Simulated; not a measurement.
Calculated gradients and hyperfine constants around a point defect for LiH with an H vacancy

Defect: an H vacancy, neutral cell, 53 atoms; a supercell of LiH (rock salt type, Fm-3m) built from a computed structure from the Materials Project (it need not be an observed phase), with the ions relaxed around the defect (PBE).

```xyz
53
Lattice="0.0000 6.0259 6.0259 6.0259 0.0000 6.0259 6.0259 6.0259 0.0000" Properties=species:S:1:pos:R:3 pbc="T T T"
Li    0.0044    0.0044    0.0044
Li    2.0086    2.0086   -0.0551
Li    4.0129    4.0129    0.0044
Li    2.0086   -0.0551    2.0086
Li    4.0723    2.0086    2.0086
Li    6.0250    4.0181    2.0086
Li    4.0129    0.0044    4.0129
Li    6.0250    2.0086    4.0181
Li    8.0345    4.0181    4.0181
Li   -0.0551    2.0086    2.0086
Li    2.0086    4.0723    2.0086
Li    4.0181    6.0250    2.0086
Li    2.0086    2.0086    4.0723
Li    4.0129    4.0129    4.0129
Li    6.0302    6.0302    4.0129
Li    4.0181    2.0086    6.0250
Li    6.0302    4.0129    6.0302
Li    8.0345    6.0250    6.0250
Li    0.0044    4.0129    4.0129
Li    2.0086    6.0250    4.0181
Li    4.0181    8.0345    4.0181
Li    2.0086    4.0181    6.0250
Li    4.0129    6.0302    6.0302
Li    6.0250    8.0345    6.0250
Li    4.0181    4.0181    8.0345
Li    6.0250    6.0250    8.0345
Li    8.0345    8.0345    8.0345
H     4.0153    4.0153    2.0086
H     6.0278    6.0278    2.0086
H     4.0153    2.0086    4.0153
H     6.0277    4.0154    4.0154
H     8.0345    6.0278    4.0153
H     6.0278    2.0086    6.0278
H     8.0345    4.0153    6.0278
H    10.0413    6.0277    6.0277
H     2.0086    4.0153    4.0153
H     4.0154    6.0277    4.0154
H     6.0278    8.0345    4.0153
H     4.0154    4.0154    6.0277
H     6.0277    6.0277    6.0277
H     8.0345    8.0345    6.0283
H     6.0278    4.0153    8.0345
H     8.0345    6.0283    8.0345
H    10.0407    8.0345    8.0345
H     2.0086    6.0278    6.0278
H     4.0153    8.0345    6.0278
H     6.0277   10.0413    6.0277
H     4.0153    6.0278    8.0345
H     6.0283    8.0345    8.0345
H     8.0345   10.0407    8.0345
H     6.0277    6.0277   10.0413
H     8.0345    8.0345   10.0407
H    10.0413   10.0413   10.0413
```

Atoms are numbered from 1 in the order listed; like atoms form one site, named after its first atom.

The vacancy sits at fractional position (0.1667, 0.1667, 0.1667).

The numbers come from a DFT calculation (r2SCAN, plane waves and PAW, scalar-relativistic, collinear spin, 500 eV cutoff, Γ-centred 3×3×3 k-points, Fermi–Dirac smearing 0.01 eV). Start moments as typed (μB): 0 0.5 0 0.5 0.5 0 0 0 0 0.5 0.5 0 0.5 0 0 0 0 0 0 0 0 0 0 0 0 0 0 0 0 0 0 0 0 0 0 0 0 0 0 0 0 0 0 0 0 0 0 0 0 0 0 0 0 by atom.

V_zz is the principal component of the electric field gradient with the largest magnitude, η = (V_xx − V_yy)/V_zz and C_Q = eQV_zz/h.

Moments used: Q(7Li) = -40.10 mb; Q(2H) = 2.858 mb.

A_iso = (2μ₀/3) g_e μB g_N μN ρ_s(0)/(2S h), the Fermi-contact part, from the all-electron spin density at the nucleus; none is given for heavy atoms that carry spin.

Question: List the sites by distance from the defect with their parameters.

Answer: The cell carries 1 unpaired electron (S = 1/2).

```json
{"site": "Li2", "atoms alike": "6", "distance (Å)": "2.06", "V_zz (10²¹ V/m²)": "<0.005", "η": "–", "C_Q (MHz)": "≈0", "m (μB)": "0.01", "A_iso (MHz)": "27.6 (7Li)"}
{"site": "H28", "atoms alike": "12", "distance (Å)": "2.84", "V_zz (10²¹ V/m²)": "-0.030", "η": "0.20", "C_Q (MHz)": "-0.002", "m (μB)": "0.01", "A_iso (MHz)": "8.1 (1H)"}
{"site": "Li1", "atoms alike": "8", "distance (Å)": "3.47", "V_zz (10²¹ V/m²)": "<0.005", "η": "–", "C_Q (MHz)": "≈0", "m (μB)": "0.00", "A_iso (MHz)": "2.0 (7Li)"}
{"site": "H41", "atoms alike": "6", "distance (Å)": "4.02", "V_zz (10²¹ V/m²)": "0.025", "η": "0.00", "C_Q (MHz)": "0.002", "m (μB)": "0.00", "A_iso (MHz)": "3.3 (1H)"}
{"site": "Li6", "atoms alike": "12", "distance (Å)": "4.49", "V_zz (10²¹ V/m²)": "0.007", "η": "0.33", "C_Q (MHz)": "-0.007", "m (μB)": "0.00", "A_iso (MHz)": "0.9 (7Li)"}
{"site": "H31", "atoms alike": "8", "distance (Å)": "4.92", "V_zz (10²¹ V/m²)": "<0.005", "η": "–", "C_Q (MHz)": "≈0", "m (μB)": "0.00", "A_iso (MHz)": "3.3 (1H)"}
{"site": "Li27", "atoms alike": "1", "distance (Å)": "6.03", "V_zz (10²¹ V/m²)": "0.00", "η": "–", "C_Q (MHz)": "0", "m (μB)": "0.00", "A_iso (MHz)": "0.7 (7Li)"}
```

In the pure host every site is cubic and has no gradient, so all of these come from the defect and its images; values under about 0.05 can also be noise of the relaxation.

The defect repeats with the cell of 53 atoms, so it feels its images. Li6, H31 and Li27 lie about as near to a second image as to the first, so V_zz and η there (zeros too) aren't those beside a lone defect. The relaxation keeps the symmetry of the vacancy's site, so distortions that break it, Jahn–Teller ones too, aren't explored. The program didn't check the stability of this electronic state in full, so a lower one may lie near. Semilocal functionals spread defect spins too far and underestimate core polarisation.

The run took 2.5 min of wall time (2.5 min of CPU time) and 1.3 GiB at its peak, on 1 thread of Arm Neoverse V1 (aarch64; 8 cores open to the job, memory cap 3.0 GiB, no GPU), a shared host with a load of 0.2 a core.
